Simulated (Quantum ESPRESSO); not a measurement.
Here is a Quantum ESPRESSO 7.5 calculation.

Contents of pw.in:

```
&CONTROL
  calculation = 'scf'
  prefix = 'pwscf'
  outdir = './tmp'
  pseudo_dir = './pseudo'
  tprnfor = .true.
  tstress = .true.
  disk_io = 'nowf'
/
&SYSTEM
  ibrav = 0
  nat = 4
  ntyp = 2
  ecutwfc = 55
  ecutrho = 440
  nbnd = 36
  occupations = 'smearing'
  smearing = 'fd'
  degauss = 0.00367493
/
&ELECTRONS
  conv_thr = 8d-10
  electron_maxstep = 120
  mixing_beta = 0.5
/
ATOMIC_SPECIES
Nb    92.9064 Nb.pbe-spn-kjpaw_psl.0.3.0.UPF
W    183.8400 W_pbe_v1.2.uspp.F.UPF
CELL_PARAMETERS angstrom
   4.2052664700    0.0000000000    0.0000000000
  -2.1026332400    3.6418675900    0.0000000000
   0.0000000000    0.0000000000    4.4382220400
ATOMIC_POSITIONS crystal
Nb     0.0000000000    0.0000000000    0.5000000000
Nb     0.3333333300    0.6666666700    0.0000000000
Nb     0.6666666700    0.3333333300    0.0000000000
W      0.0000000000    0.0000000000    0.0000000000
K_POINTS automatic
7 7 6 0 0 0
```

Potentials or basis: SSSP 1.3 efficiency PBE.

Launch:

```console
$ OMP_NUM_THREADS=1 pw.x -in pw.in > pw.out
```

Problem. What does it give for the pressure?

Solution. 75.2 GPa.

Problem. What does it give for the band gap on the k mesh?

Solution. None (metal or under the smearing width).

Stress tensor (GPa, compression positive):
```
79.90  0.00  0.00
 0.00 79.90  0.00
 0.00  0.00 65.76
```

Caveat: the pressure on the cell as given is tens of GPa. The run has no spin-orbit coupling, so splittings on W are missing.

Cost: the PBE single point behind this (4 atoms in its input) took 86 s of wall time on one thread of Intel Xeon Platinum 8488C (Sapphire Rapids). The host was shared with other jobs.
